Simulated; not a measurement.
# YPO4 — O-17 NMR of the central transition

Cell: an entry of the Crystallography Open Database (COD), its atoms then relaxed with PBE in this cell.

Space group I4_1/amd:1 (No. 141); a = 6.8817, c = 6.0177 Å.

```csv
site,Wyckoff,site symmetry,x,y,z
Y,4a,-4m2,0.0000,0.5000,0.2500
P,4b,-4m2,0.0000,0.0000,0.5000
O,16h,.m.,0.0000,0.1760,0.3394
```

One atom of each set is listed; the run and its k-mesh use a cell of 12 atoms with edges of 5.72, 5.72, 5.72 Å.

All values are calculated (DFT, r2SCAN, plane waves and PAW, scalar-relativistic, 500 eV cutoff, Γ-centred 5×5×5 k-points, Fermi–Dirac smearing 0.02 eV), not measured.

O-17 has I = 5/2 and Q = -25.58 mb (Pyykkö 2018); at 14.1 T its Larmor frequency is ν₀ = 81.4 MHz. Only the quadrupole interaction is simulated: positions count from each site's isotropic chemical shift, and J coupling is left out, as are shift anisotropy and dipolar coupling, which fast spinning averages.

Q: What does the O-17 spectrum (fast magic-angle spinning) show for each site?

A: 

```csv
site,first shell,C_Q (MHz),η,P_Q (MHz),δ_QIS (ppm),breadth (kHz)
O,"1 P at 1.55 Å, 2 Y at 2.29–2.37 Å",-5.72,0.14,5.73,-29.8,5.40
```

δ_QIS = −(ν_Q²/30ν₀²)[I(I+1) − 3/4](1 + η²/3) × 10⁶ ppm with ν_Q = 3|C_Q|/[2I(2I−1)]; it falls as 1/B₀² in ppm, and the breadth as 1/B₀ in kHz.

At O V_zz points along its shortest bond, to P (within 4°).

The largest force is 0.6 eV/Å, so the atoms aren't at the calculated equilibrium and relaxing them would move these values. Without spin–orbit coupling (the program notes it for Y) the gradients can shift by some per cent, and by up to a factor of two, as the program warns.

The run behind this (12 atoms in its input) took 27 s of wall time on one thread of Arm Neoverse V2. Command: `dft run input.yaml --threads 1 --pin off --max-ram 2560MiB --backend cpu --events-out ev --progress --plain --runs-dir out`. The host was shared with other jobs. The program was a development build.
